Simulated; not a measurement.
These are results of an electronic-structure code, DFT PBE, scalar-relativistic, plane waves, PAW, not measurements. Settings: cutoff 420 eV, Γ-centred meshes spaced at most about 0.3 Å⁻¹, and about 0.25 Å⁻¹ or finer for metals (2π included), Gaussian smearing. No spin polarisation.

All energies are static (0 K, no zero-point motion).

Two relaxed structures of Ba3Zn2H3:

1.

```
Ba Zn H
1.0
     6.15210    0.00000    0.00000
     0.00000    6.15210    0.00000
     0.00000    0.00000    6.15210
Ba Zn H
3 2 3
Cartesian
  0.0000 3.0760 3.0760
  3.0760 0.0000 3.0760
  3.0760 3.0760 0.0000
  3.0760 3.0760 3.0760
  0.0000 0.0000 0.0000
  3.0760 0.0000 0.0000
  0.0000 3.0760 0.0000
  0.0000 0.0000 3.0760
```

2.

```
Ba Zn H
1.0
     5.28619    0.00000    0.00000
     0.00000    5.28619    0.00000
     0.00000    0.00000    8.70667
Ba Zn H
3 2 3
Direct
  0.00000 0.00000 0.50000
  0.00000 0.00000 0.00000
  0.50000 0.50000 0.50000
  0.50000 0.00000 0.73964
  0.00000 0.50000 0.26036
  0.00000 0.50000 0.49340
  0.50000 0.00000 0.50660
  0.50000 0.50000 0.00000
```

**Question.** Which would you expect to be lower, and how large is the difference?

**Answer.** Cell 1 is lower, by 19 meV/atom. Cell 1 has space group Pm-3m (No. 221), 29.1 Å³/atom and no gap on its mesh; cell 2 has space group P-4m2 (No. 115), 30.4 Å³/atom and no gap. Counting H atoms around Ba and Zn (those within 1.25 times the shortest such distance or 1.15 times the sum of covalent radii, 1.27 where that leaves under three; the shortest distance is added where it exceeds 1.18 times the sum of covalent radii; a slash parts the counts of unlike sites), cell 1 has Ba 4, Zn 6 from 3.1 Å/12 from 4.4 Å and cell 2 has Ba 4/4 from 3.7 Å, Zn 1. The denser one is the lower, and pressure would at first widen the difference. Even the lower one lies +0.06 eV/atom against the reference forms of the elements (uncorrected), a margin that errors in the energy of the gaseous reference can exceed. Both come from invented guesses.

The k mesh leaves some 4 meV/atom of noise in the energy of each metallic cell. H stands nearly free of neighbours here, and without spin polarisation the energy of such atoms comes out too high. With hydrogen, zero-point motion can shift such differences by 10 meV/atom or more. Cells relaxed within their symmetry can be saddle points.
